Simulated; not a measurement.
Computed with DFT PBE, scalar-relativistic, plane waves, PAW. All cells share a 420 eV cutoff and Γ-centred k meshes spaced at most about 0.3 Å⁻¹ (2π included). No spin polarisation.

All energies are static (0 K, no zero-point motion).

Two relaxed structures of BeCd3S4:

A.

```cif
data_structure
_symmetry_space_group_name_H-M 'Pmn2_1'
_symmetry_Int_Tables_number 31
_cell_length_a 7.9645
_cell_length_b 6.9092
_cell_length_c 6.5433
_cell_angle_alpha 90.000
_cell_angle_beta 90.000
_cell_angle_gamma 90.000
_cell_volume 360.06
loop_
_atom_site_label
_atom_site_type_symbol
_atom_site_symmetry_multiplicity
_atom_site_Wyckoff_symbol
_atom_site_fract_x
_atom_site_fract_y
_atom_site_fract_z
_atom_site_occupancy
Be1 Be 2 a 0.00000 0.82700 0.99300 1
Cd1 Cd 4 b 0.74732 0.67217 0.49669 1
Cd2 Cd 2 a 0.00000 0.15095 0.49304 1
S1 S 2 a 0.00000 0.82102 0.31841 1
S2 S 2 a 0.00000 0.11771 0.88408 1
S3 S 4 b 0.22153 0.68264 0.88655 1
```

B.

```cif
data_structure
_symmetry_space_group_name_H-M 'I-42m'
_symmetry_Int_Tables_number 121
_cell_length_a 5.6669
_cell_length_b 5.6669
_cell_length_c 11.2029
_cell_angle_alpha 90.000
_cell_angle_beta 90.000
_cell_angle_gamma 90.000
_cell_volume 359.77
loop_
_atom_site_label
_atom_site_type_symbol
_atom_site_symmetry_multiplicity
_atom_site_Wyckoff_symbol
_atom_site_fract_x
_atom_site_fract_y
_atom_site_fract_z
_atom_site_occupancy
Be1 Be 2 a 0.00000 0.00000 0.00000 1
Cd1 Cd 4 d 0.00000 0.50000 0.25000 1
Cd2 Cd 2 b 0.50000 0.50000 0.00000 1
S1 S 8 i 0.71763 0.28237 0.38903 1
```

Question: Which form is favoured at zero pressure, and by what margin per atom?

Answer: A is lower, by 7 meV/atom. A has Be and Cd ordered on wurtzite sites, space group Pmn2_1 (No. 31), 22.5 Å³/atom and a gap of 1.66 eV on its mesh; B has Be and Cd ordered on zinc blende sites, space group I-42m (No. 121), 22.5 Å³/atom and a gap of 1.62 eV. In A, Be has 4 S at 2.13–2.14 Å; Cd on a site of symmetry 1 is surrounded by 4 S at 2.54–2.56 Å; around S on a site of symmetry m lie 1 Be at 2.13 Å and 3 Cd at 2.54–2.55 Å; 3 more sites not described. In B, around Be lie 4 S at 2.14 Å; Cd on a site of symmetry -4 has 4 S at 2.55 Å; S is surrounded by 1 Be at 2.14 Å and 3 Cd at 2.55–2.58 Å; 1 more site not described. Both come from invented guesses.

Kohn–Sham gaps at this level usually fall short of measured ones. Cells relaxed within their symmetry can be saddle points.

The wurtzite-derived ordering is slightly favoured, but 7 meV/atom is a small margin, as expected for two stackings of the same tetrahedral network. In both, the sulfur environments described have one Be and three Cd neighbours, which satisfies local charge balance between divalent cations and sulfide. The preference therefore probably comes from longer-range electrostatics and from how each stacking relaxes the angular strain, rather than from a different kind of bonding. That strain arises because Be²⁺ is much smaller than Cd²⁺: sulfur moves towards Be, keeping the Be–S bonds short at the expense of ideal tetrahedral angles.

The similar gaps fit this picture, since in such sulfides the valence-band edge is mainly S 3p and the conduction-band edge has strong Cd 5s and S character, both set largely by the local coordination. With nearly equal volumes, moderate pressure should do little to reverse the order. The comparison doesn't show that either ordered compound would resist separation into BeS and CdS, which the size mismatch probably encourages.
